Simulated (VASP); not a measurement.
Wanted: the native input for a VASP 6.6.1 run.

* Task: optical spectrum
* Functional: PBE
* Potentials or basis: VASP PAW PBE potentials, release 64 (Hg, S)
* Cutoff: 520 eV
* k mesh: 8 × 8 × 8
* Occupations: gaussian, width 0.02 eV
* Spin: no spin polarisation
* Further INCAR settings: ALGO = Normal; EDIFF = 1e-06; NBANDS = 33

The structure of HgS lies in POSCAR:

```
HgS
1.0
    3.8423700000      0.0000000000      0.0000000000
   -1.9211800000      3.3275900000      0.0000000000
    0.0000000000      0.0000000000      3.4917800000
Hg S
1 1
Direct
    0.0000000000      0.0000000000      0.0000000000
    0.3333300000      0.6666700000      0.5000000000
```

The cell was built by a generator and needn't be a form met in nature.

These files were run (other wordings do the same):

INCAR

```
SYSTEM = HgS
PREC     = Accurate       ! precision mode
ENCUT    = 520            ! plane-wave cutoff, eV
EDIFF    = 1E-6           ! SCF threshold, eV
ISMEAR   = 0              ! smearing method
SIGMA    = 0.02           ! smearing width, eV
LREAL    = .False.        ! projectors in reciprocal space
LASPH    = .True.         ! aspherical terms in the spheres
NELM     = 100            ! most SCF steps
ALGO     = Normal         ! electronic algorithm
ISIF     = 2              ! what is computed and relaxed
LWAVE    = .False.        ! write WAVECAR
LCHARG   = .False.        ! write CHGCAR
GGA      = PE             ! functional
LOPTICS  = .True.         ! frequency-dependent dielectric function
NBANDS   = 33             ! bands
NEDOS    = 2000           ! points of the DOS
CSHIFT   = 0.1
```

KPOINTS

```
Automatic mesh
0
Gamma
  8 8 8
  0 0 0
```

Potentials or basis: VASP PAW PBE potentials, release 64 (Hg, S).

Command:

```bash
$ cat potpaw_PBE.64/Hg/POTCAR potpaw_PBE.64/S/POTCAR > POTCAR
$ mpirun -np 1 vasp_std > vasp.out
```

Results of the run:

```
Pressure               : 0.3 GPa
Band gap on the k mesh : none (metal or under the smearing width)
```

Caveat: spectra need much finer meshes, so this one isn't converged; independent-particle spectra lack excitons; the intraband (Drude) part of a metal's response may be missing.

Run time: 53 s on 1 thread of Intel(R) Xeon(R) 6975P-C (Granite Rapids) (shared host), peak memory 0.35 GiB.
